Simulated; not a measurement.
# Energy ranking of Bi2Te2O3 structures

The calculation used DFT PBE, scalar-relativistic, plane waves, PAW. Settings: cutoff 420 eV, Γ-centred meshes spaced at most about 0.3 Å⁻¹, and about 0.25 Å⁻¹ or finer for metals (2π included), Gaussian smearing. No spin polarisation.

Energies over the elements count from the elements' standard structures at the same level (O₂ as a molecule), with no fitted energy shifts.

All energies are static (0 K, no zero-point motion). Larger cells and other orderings weren't all tried, so the list isn't exhaustive. No dispersion correction is applied, so the spacing and binding between layers, chains or molecules are poorly described (P-3m1, R-3m), and this can change margins and order among such cells. These runs have no spin–orbit coupling, which can matter for Bi and Te. The reference form of Te is held partly by dispersion forces, which this level lacks.

Invented guesses were relaxed alike, and ends that match in structure were merged. ΔE counts from the first row. Coordination counts O or Te atoms around Bi (for each partner element, those within 1.25 times its shortest distance or 1.15 times the sum of covalent radii, where it is the nearest in units of that sum or under 1.3; a plus sign parts groups by distance over the sum of covalent radii). The ends were matched against large subsets of the Crystallography Open Database and the Materials Project, so a missing match doesn't prove that a structure is unreported.

```json
{"#": "1", "reached from": "Y2Al3Si2 type (C2/m)", "type and space group": "C2/m (No. 12)", "atoms": "7", "Å³/atom": "25.0", "coordination": "Bi 4+3+3", "ΔE (meV/atom)": "0", "gap on mesh (eV)": "0.00", "in databases": "no match"}
{"#": "2", "reached from": "a cell proposed by chemical analogy", "type and space group": "P-3m1 (No. 164)", "atoms": "7", "Å³/atom": "23.7", "coordination": "Bi 3+3", "ΔE (meV/atom)": "73", "gap on mesh (eV)": "0.00", "in databases": "no match"}
{"#": "3", "reached from": "a cell proposed by chemical analogy", "type and space group": "R-3m (No. 166)", "atoms": "7", "Å³/atom": "23.0", "coordination": "Bi 3+3", "ΔE (meV/atom)": "132", "gap on mesh (eV)": "0.00", "in databases": "no match"}
```

The lowest: Space group C2/m (No. 12), monoclinic, a = 11.630 Å, b = 4.302 Å, c = 8.161 Å, β = 121.0°. Bi is surrounded by 2 O at 2.15–2.17 Å, 2 O at 2.30 Å, 3 Te at 3.54–3.73 Å, 2 Bi at 3.57 Å, 3 Bi at 4.30–4.33 Å and 3 Te at 4.35–4.41 Å; Te has 2 Te at 2.85 Å; O on a site of symmetry m is surrounded by 1 Bi at 2.15 Å, 2 Bi at 2.30 Å and 2 O at 2.66 Å; around O on a site of symmetry 2/m lie 2 Bi at 2.17 Å. Its energy over the elements is −0.70 eV/atom. A negative formation energy is needed for stability but isn't enough: competing phases decide. An observed structure of this formula, if there is one, may be missing.

```cif
data_structure
_symmetry_space_group_name_H-M 'C2/m'
_symmetry_Int_Tables_number 12
_cell_length_a 11.6295
_cell_length_b 4.3015
_cell_length_c 8.1614
_cell_angle_alpha 90.000
_cell_angle_beta 121.039
_cell_angle_gamma 90.000
_cell_volume 349.82
loop_
_atom_site_label
_atom_site_type_symbol
_atom_site_symmetry_multiplicity
_atom_site_Wyckoff_symbol
_atom_site_fract_x
_atom_site_fract_y
_atom_site_fract_z
_atom_site_occupancy
Bi1 Bi 4 i 0.11145 0.00000 0.85408 1
Te1 Te 4 i 0.69469 0.00000 0.36674 1
O1 O 4 i 0.80746 0.50000 0.10813 1
O2 O 2 a 0.00000 0.00000 0.00000 1
```

The second: Space group P-3m1 (No. 164), trigonal, a = 3.642 Å, c = 14.455 Å. Around Bi lie 3 O at 2.30 Å and 3 O at 2.64 Å; Te is surrounded by 1 Te at 2.62 Å; around O on a site of symmetry 3m lie 3 Bi at 2.30 Å; O on a site of symmetry -3m has 6 Bi at 2.64 Å. Counting O or Te atoms around Bi, the first has Bi 4+3+3 and the second has Bi 3+3. The first holds Te–Te chains (shortest 2.85 Å); the second holds Te–Te pairs (shortest 2.62 Å). Cells relaxed within their symmetry can be saddle points.

```
CELL_PARAMETERS angstrom
3.64188 0.00000 0.00000
-1.82094 3.15396 0.00000
0.00000 0.00000 14.45474
ATOMIC_POSITIONS crystal
Bi 0.33333 0.66667 0.11002
Bi 0.66667 0.33333 0.88999
Te 0.00000 0.00000 0.40927
Te 0.00000 0.00000 0.59073
O 0.66667 0.33333 0.17515
O 0.33333 0.66667 0.82485
O 0.00000 0.00000 0.00000
```

Some structure types and database cells were kept out of the candidates from the start, so a known form may be missing.
